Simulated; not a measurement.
Relaxing InSb in the wurtzite type

First guess:

```xyz
4
Lattice="4.5559 0.0000 0.0000 -2.2779 3.9455 0.0000 0.0000 0.0000 7.4260" Properties=species:S:1:pos:R:3 pbc="T T T"
In    0.0000    2.6303    0.0000
In    2.2779    1.3152    3.7130
Sb    0.0000    2.6303    2.7922
Sb    2.2779    1.3152    6.5052
```

Level of theory: DFT, PBE, PAW with the program's default frozen-core files, scalar-relativistic.

Cell and atoms relax within the symmetry of the start on a 8×8×5 k mesh with 0.08 eV Fermi–Dirac smearing.

The start is built from a prototype, known or not as a phase of this compound; the cutoff is 420 eV.

Spin–orbit coupling is left out, though it moves levels of the heavy atoms by tenths of an eV or more.

Task: What is the pressure of the first guess?

Result: 4.11 GPa.

Task: What does it relax to?

Result: a = 4.681 Å, b = 4.681 Å, c = 7.700 Å, α = 90.00°, β = 90.00°, γ = 120.00° (conventional cell), 36.52 Å³ per atom:
```
CELL_PARAMETERS angstrom
4.68053 0.00000 0.00000
-2.34026 4.05346 0.00000
0.00000 0.00000 7.70000
ATOMIC_POSITIONS crystal
In 0.33333 0.66667 0.00090
In 0.66667 0.33333 0.50090
Sb 0.33333 0.66667 0.37510
Sb 0.66667 0.33333 0.87510
```

Task: How much energy does the relaxation release?

Result: 37 meV/atom.

The run behind this (4 atoms in its input) took 59 s (wall time) on one thread (processor not recorded). The program was a development build.
